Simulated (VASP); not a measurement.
Runs of VASP 6.6.1 on AlP. Symmetry: Fm-3m, No. 225, cubic system. Conventional cell: a = 5.070 Å, b = 5.070 Å, c = 5.070 Å, α = 90.00°, β = 90.00°, γ = 90.00°. Around Al (site symmetry m-3m) lie 6 P at 2.54 Å. P (site symmetry m-3m) has 6 Al at 2.54 Å as nearest neighbours. The cell was built by a generator and needn't be a form met in nature.

```csv
task,level,cell,k mesh,cutoff (eV),exchange at q = 0,grid for exact exchange (PRECFOCK),screening parameter,gap on the mesh (eV),pressure (GPa)
single point,PBE,"Fm-3m, 16.29 Å³/atom",8 × 8 × 8,520,-,-,-,none,-0.1
relaxation of cell and atoms,PBE,relaxed,8 × 8 × 8,600,-,-,-,none,0.0
single point,PBE,"Fm-3m, 16.1 Å³/atom",8 × 8 × 8,520,-,-,-,none,(a)
single point,HSE06,"Fm-3m, 16.1 Å³/atom",6 × 6 × 6,520,truncated,Normal,0.2079 1/A,none,-1.0
```

Alike in all rows: potentials or basis VASP PAW PBE potentials, release 64 (Al, P); no spin polarisation; smearing fermi-dirac 0.02 eV.

Task: Estimate the missing entries.

Result: (a) 1.2.

Caveats: the volume moved by over 15 % at a fixed basis, so the end points are rough (some runs); the PAW data sets were made with another functional, which shifts forces and pressure a little (some runs).

A gap of «none» marks a metal or a gap under the smearing width.

Wall-clock times with 2 atoms in the input: PBE single point (2 runs), 4.7 to 4.9 s each; PBE cell relaxation, 26 s; HSE06 single point, 3.7 min. They ran on one MPI rank of Intel Xeon 6975P-C (Granite Rapids). Launch command: `mpirun -np 1 vasp_std > vasp.out`. Each time covers all that its run computed. The hosts were shared with other jobs.
